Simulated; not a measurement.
# From formation energies to a reaction energy: Zn3CdS4

All numbers below come from DFT PBE, scalar-relativistic, plane waves, PAW. Settings: cutoff 420 eV, Γ-centred meshes spaced at most about 0.3 Å⁻¹ (2π included), Gaussian smearing. No spin polarisation.

The zero of energy is the elements' standard structures at the same level; no fitted shifts are applied.

Temperature and zero-point effects are left out. The reference form of S is held partly by dispersion forces, which this level lacks.

A trial structure of Zn3CdS4 (reached from: Zn and Cd ordered on wurtzite sites; relaxed: space group P3m1 (No. 156), a = 3.920 Å, c = 12.961 Å) has a formation energy of -0.757 eV/atom. At its composition the lowest mixture among the elements and 10 reference phases computed alike (others may be missing) consists of these:

```tsv
phase	source	ΔE_f (eV/atom)
CdS (P6_3mc)	COD	-0.660
ZnS (F-43m)	COD	-0.822
```

Question: Write the balanced decomposition and find its energy per atom, per formula unit and per mole of formula units.

Answer: Balancing Zn, Cd and S gives Zn3CdS4 → CdS + 3 ZnS. The left side holds 8 atoms, and the products take 2/8 (CdS) and 6/8 (ZnS) of them. The mixture therefore lies at 2/8 × (-0.660) + 6/8 × (-0.822) = -0.782 eV/atom. The reaction energy is -0.782 − (-0.757) = -0.025 eV/atom. Times 8 atoms that is -0.200 eV per Zn3CdS4, and times 96.485 it is -19 kJ per mole of Zn3CdS4. Decomposition is downhill, so the trial structure is unstable against this mixture. A margin this small is within the errors of the functional.
